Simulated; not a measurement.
Start of a relaxation of Al3BSb4:

```cif
data_structure
_symmetry_space_group_name_H-M 'P-4m2'
_symmetry_Int_Tables_number 115
_cell_length_a 3.9549
_cell_length_b 3.9549
_cell_length_c 11.1860
_cell_angle_alpha 90.000
_cell_angle_beta 90.000
_cell_angle_gamma 90.000
_cell_volume 174.96
loop_
_atom_site_label
_atom_site_type_symbol
_atom_site_symmetry_multiplicity
_atom_site_Wyckoff_symbol
_atom_site_fract_x
_atom_site_fract_y
_atom_site_fract_z
_atom_site_occupancy
Al1 Al 1 a 0.00000 0.00000 0.00000 1
Al2 Al 2 f 0.50000 0.50000 0.25000 1
B1 B 1 d 0.00000 0.00000 0.50000 1
Sb1 Sb 2 g 0.50000 0.00000 0.62500 1
Sb2 Sb 2 g 0.00000 0.50000 0.87500 1
```

All numbers below come from DFT PBE, scalar-relativistic, plane waves, PAW. Cutoff 420 eV, Gaussian smearing, Γ-centred meshes. Cell and atoms relax first on a coarse mesh and then on a converged one. In between, the cell is made exact in the group found at 0.06 Å. The steps can't lower the symmetry of their start. No spin polarisation.

A guess keeps its type if space group and coordination stay and the shape of the cell changes little (axis ratios within about 15 %, angles within 6°); the volume may change.

Problem. Does it keep its structure type, or change into something else?

Solution. It keeps its type. The symmetry stays P-4m2 (No. 115). The volume per atom grows by 23.6 %, from 21.9 to 27.0 Å³. The shortest distance goes from 2.42 Å (Al–Sb and B–Sb) to 2.44 Å (B–Sb). The ratio c/a of the conventional cell changes by a factor of 1.03. Counting neighbours within 15 % of an atom's shortest distance, the start has Al 4, B 4, Sb 4 and the end Al 4, B 4, Sb 4.

Energies over the elements count from the elements' standard structures at the same level, with no fitted energy shifts.

Problem. At what energy does it end?

Solution. +0.087 eV/atom. A positive value: parting into the elements would lower its energy.

The last run used an 8×8×4 mesh (in the run's order of axes) for its 8-atom cell and Gaussian smearing of 0.01 eV. Spin–orbit coupling, which can matter for Sb, is left out. A structure relaxed within its symmetry needn't be a true minimum. Another cell of Al3BSb4 relaxed alike, in I-42m, lies 51 meV/atom lower, so this cell isn't the stable form at this level.

Wall-clock times with 8 atoms in the input, where recorded: PBE single point, 6 s; PBE cell relaxation (3 runs), 44 s to 2.2 min each. They ran on one thread of Intel Xeon Platinum 8488C (Sapphire Rapids). Launch command: `dft run input.yaml --threads 1 --pin off --max-ram 2560MiB --backend cpu --events-out ev --progress --plain --runs-dir out`. Each time covers all that its run computed. The hosts were shared, and the program was a development build.
